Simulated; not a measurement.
## Two states of NiF2

```yaml
crystal:
  lattice:
    - [4.72231, 0.00000, 0.00000]
    - [0.00000, 4.72231, 0.00000]
    - [0.00000, 0.00000, 3.10422]
  atoms:
    - { symbol: Ni, position: [0.00000, 0.00000, 0.00000] }
    - { symbol: Ni, position: [0.50000, 0.50000, 0.50000] }
    - { symbol: F, position: [0.30400, 0.30400, 0.00000] }
    - { symbol: F, position: [0.69600, 0.69600, 0.00000] }
    - { symbol: F, position: [0.80400, 0.19600, 0.50000] }
    - { symbol: F, position: [0.19600, 0.80400, 0.50000] }
```

Method: r2SCAN, with U_eff = 1.77 eV on Ni d (all-electron-ortho-atomic projectors); PAW, plane waves to 500 eV, 5×5×8 Γ-centred mesh, fermi-dirac occupations (width 0.1 eV), atoms fixed.

State A: Ni1 up, Ni2 up (collinear spin). State B: Ni1 up, Ni2 down (collinear spin).

Which state is lower, and how do they differ?

State B is lower by 6.8 meV an atom at zero smearing.

```
state  free energy (meV/atom)  largest moment in a small sphere (μB)  net moment (μB/cell)  gap on mesh (eV)  pressure (GPa)  largest force (eV/Å)
    A                     6.8                                   1.76                  4.00              3.90            -4.1                  0.01
    B                     0.0                                   1.75                  0.00              4.38            -4.4                  0.01
```

Origin: a known structure type with other elements, at an estimated volume, so it need not be a known compound. Caveats: gaps of Fe, Co and Ni magnets come out low on these datasets; an odd or shifted mesh can miss the band edges, so this level's true gap may be smaller.

Run times: of two timed runs behind this (inputs of 6 atoms), the shorter took 88 s of wall time and the longer 2.3 min, on one thread (processor not recorded). The program was a development build.
